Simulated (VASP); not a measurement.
# Sc: stacking-fault energies

Sc, Fm-3m (no. 225), 6 atoms in the cell. PBE, tilted supercell; PAW potentials Sc_sv (PBE set).

Layers: 6; Slip plane: (111); Slip vector: 1/6<112>.

## Input

INCAR.step1:
```
SYSTEM = Sc
PREC     = Accurate       ! precision mode
ENCUT    = 340            ! plane-wave cutoff, eV
EDIFF    = 1E-7           ! SCF threshold, eV
ISMEAR   = 1              ! smearing method
SIGMA    = 0.15           ! smearing width, eV
ALGO     = Normal         ! electronic algorithm
LREAL    = .FALSE.        ! projectors in reciprocal space
LASPH    = .TRUE.         ! aspherical terms in the spheres
NELM     = 100            ! most SCF steps
LWAVE    = .FALSE.        ! write WAVECAR
LCHARG   = .FALSE.        ! write CHGCAR
IBRION   = 2              ! ionic algorithm
NSW      = 30             ! ionic steps
ISIF     = 3              ! what is computed and relaxed
EDIFFG   = -0.005         ! ionic threshold
KPAR     = 4             
```

INCAR.step2, as INCAR.step1 but for:
```
- ENCUT = 340
- EDIFF = 1E-7
- IBRION = 2
- NSW = 30
- ISIF = 3
- EDIFFG = -0.005
+ ENCUT = 360
+ EDIFF = 1E-6
+ NCORE = 1
```

INCAR.step3, as INCAR.step2 but for:
```
+ IBRION = 2
+ NSW = 20
+ EDIFFG = -0.02
```

KPOINTS.step1:
```
k-points
0
Gamma
  13 13 13
```

KPOINTS.step2:
```
Automatic mesh
0
Gamma
  15 15 3
  0 0 0
```

POSCAR.step1:
```
Sc
1.0
    0.0000000000      2.2600000000      2.2600000000
    2.2600000000      0.0000000000      2.2600000000
    2.2600000000      2.2600000000      0.0000000000
Sc
1
Direct
    0.0000000000      0.0000000000      0.0000000000
```

POSCAR.step2:
```
Sc
1.0
    2.3030638895     -2.3030638895      0.0000000000
    0.0000000000      2.3030638895     -2.3030638895
    9.2122555581      9.2122555581      9.2122555581
Sc
6
Direct
    0.3333333330      0.6666666670      0.0833316670
    0.6666666670      0.3333333330      0.2499983330
    0.0000000000      0.0000000000      0.4166650000
    0.3333333330      0.6666666670      0.5833316670
    0.6666666670      0.3333333330      0.7499983330
    0.0000000000      0.0000000000      0.9166650000
```

POSCAR.step3:
```
Sc
1.0
    2.3030638895     -2.3030638895      0.0000000000
    0.0000000000      2.3030638895     -2.3030638895
    8.8284115766      9.4041775489      9.4041775489
Sc
6
Selective dynamics
Direct
    0.3472219440      0.6736109720      0.0833316670  F F T
    0.7083330560      0.3541665280      0.2499983330  F F T
    0.0694441670      0.0347220830      0.4166650000  F F T
    0.4305552780      0.7152776390      0.5833316670  F F T
    0.7916663890      0.3958331940      0.7499983330  F F T
    0.1527775000      0.0763887500      0.9166650000  F F T
```

POSCAR.step4:
```
Sc
1.0
    2.3030638895     -2.3030638895      0.0000000000
    0.0000000000      2.3030638895     -2.3030638895
    8.4445675950      9.5960995397      9.5960995397
Sc
6
Selective dynamics
Direct
    0.3611105560      0.6805552780      0.0833316670  F F T
    0.7499994440      0.3749997220      0.2499983330  F F T
    0.1388883330      0.0694441670      0.4166650000  F F T
    0.5277772220      0.7638886110      0.5833316670  F F T
    0.9166661110      0.4583330560      0.7499983330  F F T
    0.3055550000      0.1527775000      0.9166650000  F F T
```

POSCAR.step5:
```
Sc
1.0
    2.3030638895     -2.3030638895      0.0000000000
    0.0000000000      2.3030638895     -2.3030638895
    8.0607236134      9.7880215305      9.7880215305
Sc
6
Selective dynamics
Direct
    0.3749991670      0.6874995830      0.0833316670  F F T
    0.7916658330      0.3958329170      0.2499983330  F F T
    0.2083325000      0.1041662500      0.4166650000  F F T
    0.6249991670      0.8124995830      0.5833316670  F F T
    0.0416658330      0.5208329170      0.7499983330  F F T
    0.4583325000      0.2291662500      0.9166650000  F F T
```

POSCAR.step6:
```
Sc
1.0
    2.3030638895     -2.3030638895      0.0000000000
    0.0000000000      2.3030638895     -2.3030638895
    7.6768796318      9.9799435213      9.9799435213
Sc
6
Selective dynamics
Direct
    0.3888877780      0.6944438890      0.0833316670  F F T
    0.8333322220      0.4166661110      0.2499983330  F F T
    0.2777766670      0.1388883330      0.4166650000  F F T
    0.7222211110      0.8611105560      0.5833316670  F F T
    0.1666655560      0.5833327780      0.7499983330  F F T
    0.6111100000      0.3055550000      0.9166650000  F F T
```

Commands (each step's output is kept before the next begins):
```
cat potpaw_PBE.64/Sc_sv/POTCAR > POTCAR
cp INCAR.step1 INCAR
cp KPOINTS.step1 KPOINTS
cp POSCAR.step1 POSCAR
mpirun -np 4 vasp_std > vasp.out
rm WAVECAR CHG
cp INCAR.step2 INCAR
cp KPOINTS.step2 KPOINTS
cp POSCAR.step2 POSCAR
mpirun -np 4 vasp_std > vasp.out
rm WAVECAR CHG
cp INCAR.step3 INCAR
cp POSCAR.step3 POSCAR
mpirun -np 4 vasp_std > vasp.out
rm WAVECAR CHG
cp POSCAR.step4 POSCAR
mpirun -np 4 vasp_std > vasp.out
rm WAVECAR CHG
cp POSCAR.step5 POSCAR
mpirun -np 4 vasp_std > vasp.out
rm WAVECAR CHG
cp POSCAR.step6 POSCAR
mpirun -np 4 vasp_std > vasp.out
```

## Result

- Stable fault (mJ/m²): -141
- Highest of the places run (mJ/m²): 76
- Fault area a cell (Å²): 9.187

Energy along the slip:

| Share of the slip vector | mJ/m² |
|---|---|
| 0.00 | 0 |
| 0.25 | 54 |
| 0.50 | 76 |
| 0.75 | -37 |
| 1.00 | -141 |

Limits: the atoms relax along the third lattice vector alone, which leans a little with the slip; the slip tilts the cell and so moves its k mesh: in metals the stable fault's energy is sure to about 30 mJ/m² alone, so a small one isn't resolved.

VASP 6.6.1 took 2452 s on 4 cores (Intel Xeon Platinum 8175M @ 2.50GHz (Skylake/Cascade Lake)), a shared host.
